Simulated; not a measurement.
Theory: DFT PBE, scalar-relativistic, plane waves, PAW. Settings: cutoff 420 eV, Γ-centred meshes spaced at most about 0.3 Å⁻¹, and about 0.25 Å⁻¹ or finer for metals (2π included), Gaussian smearing. No spin polarisation.

All energies are static (0 K, no zero-point motion).

Question: Which of these relaxed structures of Si₅C₂ is the lowest in energy?
1.

Space group R3m:H (No. 160). a = 3.101 Å, b = 3.101 Å, c = 67.462 Å, α = 90.00°, β = 90.00°, γ = 120.00°
```csv
atom,site,symmetry,x,y,z
Si,3a,3m,0.6667,0.3333,0.0603
Si,3a,3m,0.0000,0.0000,0.2940
Si,3a,3m,0.0000,0.0000,0.3322
Si,3a,3m,0.0000,0.0000,0.0229
Si,3a,3m,0.3333,0.6667,0.0978
Si,3a,3m,0.3333,0.6667,0.2312
Si,3a,3m,0.3333,0.6667,0.2669
Si,3a,3m,0.0000,0.0000,0.1352
Si,3a,3m,0.6667,0.3333,0.1726
Si,3a,3m,0.6667,0.3333,0.2080
C,3a,3m,0.6667,0.3333,0.0884
C,3a,3m,0.0000,0.0000,0.0511
C,3a,3m,0.3333,0.6667,0.1259
C,3a,3m,0.0000,0.0000,0.1635
```

2.

Space group I4/mmm (No. 139). a = 6.010 Å, b = 6.010 Å, c = 5.474 Å, α = 90.00°, β = 90.00°, γ = 90.00°
| atom | site | symmetry | x | y | z |
| --- | --- | --- | --- | --- | --- |
| Si | 8j | m2m. | 0.2175 | 0.5000 | 0.0000 |
| Si | 2a | 4/mmm | 0.0000 | 0.0000 | 0.0000 |
| C | 4d | -4m2 | 0.5000 | 0.0000 | 0.2500 |

Answer: 1. The other, cell 2, lies 0.30 eV/atom higher. Counting Si atoms around C (those within 1.25 times the shortest such distance or 1.15 times the sum of covalent radii, 1.27 where that leaves under three): cell 1 has C 4; cell 2 has C 4. Cell 1 holds Si–Si nets (shortest 2.38 Å); cell 2 holds Si–Si units of three or more atoms (shortest 2.40 Å). Both come from invented guesses. Even the lowest of the cells shown lies +0.21 eV/atom against the elements.

Cells relaxed within their symmetry can be saddle points. Some types were kept out of the candidates beforehand, so the set may lack a known form.
